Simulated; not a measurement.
**Os, diamond: geometry optimisation**

The calculation used DFT, LDA (PW92), plane waves (420 eV) with PAW, scalar-relativistic. The PAW files were generated under PBE, with cores re-solved for the functional.

k-point mesh 10×10×10, Fermi-Dirac smearing 0.1 eV, no spin polarisation. Cell and atoms relax.

Starting structure:

```xyz
2
Lattice="0.0000 2.6632 2.6632 2.6632 0.0000 2.6632 2.6632 2.6632 0.0000" Properties=species:S:1:pos:R:3 pbc="T T T"
Os    0.6658    0.6658    0.6658
Os    4.6605    4.6605    4.6605
```

Q: What cell does the relaxation end in?

A: Fd-3m with a = 5.473 Å; 20.49 Å³ per atom against 18.89 at the start (8.5 %).

Q: How much energy does the relaxation gain?

A: 105.4 meV per atom.

Path of the relaxation (the plane waves are chosen anew near the end, which can shift the energy a little):

```tsv
step	E − E(final) (meV/atom)	V (Å³/atom)	P (GPa)	max force (eV/Å)
0	105.41	18.888	22.74	0.000
1	57.20	21.825	-12.83	0.000
2	1.43	20.666	-1.99	0.000
3	0.29	20.467	0.24	0.000
4	0.28	20.488	0.00	0.000
5	0.00	20.488	0.00	0.000
```

Timing: the run behind this (2 atoms in its input) took 6.4 s on 2 threads of Arm Neoverse V1. The host was shared with other jobs. The program was a development build.
